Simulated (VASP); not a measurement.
The system is EuS.

```xyz
2
Lattice="0.0000 3.2997 3.2997 3.2997 0.0000 3.2997 3.2997 3.2997 0.0000" Properties=species:S:1:pos:R:3 pbc="T T T"
Eu    0.0000    0.0000    0.0000
S     1.6498    1.6498    1.6498
```

Measurements of this composition are mostly on another form, of space group No. 225.

* Program: VASP 6.6.1
* Task: relaxation of cell and atoms
* Functional: PBE
* Potentials or basis: VASP PAW PBE potentials, release 64 (Eu, S)
* Cutoff: 600 eV
* k mesh: 5 × 5 × 5
* Occupations: fermi-dirac, width 0.05 eV
* Spin: collinear spin, ferromagnetic start
* Starting moments: [7.0, 0.0] μB

At the start: pressure -1.5 GPa; volume 35.93 Å³/atom.

Question: Where does the relaxation end?

Answer: Over 11 steps the energy falls by 8.3 meV/atom and the volume is 34.19 Å³/atom (-4.8 %); space group F-43m (No. 216, to 0.05 Å); moment 7.00 μB per cell.

The path:
| step | energy change (eV) | largest force (eV/Å) | pressure (GPa) | volume (Å³) |
| --- | --- | --- | --- | --- |
| 1 | 0.0000 | 0.0000 | -1.51 | 71.85 |
| 2 | -0.0166 | 0.0000 | 0.03 | 68.40 |
| 3 | -0.0166 | 0.0000 | 0.13 | 68.45 |
| 4 | -0.0165 | 0.0000 | -0.16 | 68.70 |
| 5 | -0.0166 | 0.0000 | -0.34 | 68.56 |
| 6 | -0.0166 | 0.0000 | -0.33 | 68.41 |
| 7 | -0.0162 | 0.0000 | 0.28 | 67.94 |
| 8 | -0.0165 | 0.0000 | 0.11 | 68.15 |
| 9 | -0.0165 | 0.0000 | 0.39 | 68.25 |
| 10 | -0.0166 | 0.0000 | 0.42 | 68.33 |
| 11 | -0.0166 | 0.0000 | 0.01 | 68.37 |

Final structure:
```
CELL_PARAMETERS angstrom
0.00000 3.24555 3.24555
3.24555 0.00000 3.24555
3.24555 3.24555 0.00000
ATOMIC_POSITIONS crystal
Eu 0.00000 0.00000 0.00000
S 0.25000 0.25000 0.25000
```

Caveat: a cell with one magnetic atom can't hold antiferromagnetic order, which such compounds often take; without U or exact exchange the f levels are misplaced, which can shift volumes.

Run time: the PBE cell relaxation behind this (2 atoms in its input) took 7.7 min of wall time on one MPI rank of Intel Xeon Platinum 8488C (Sapphire Rapids). The command was `mpirun -np 1 vasp_std > vasp.out`. The host was shared, so the time is rough.
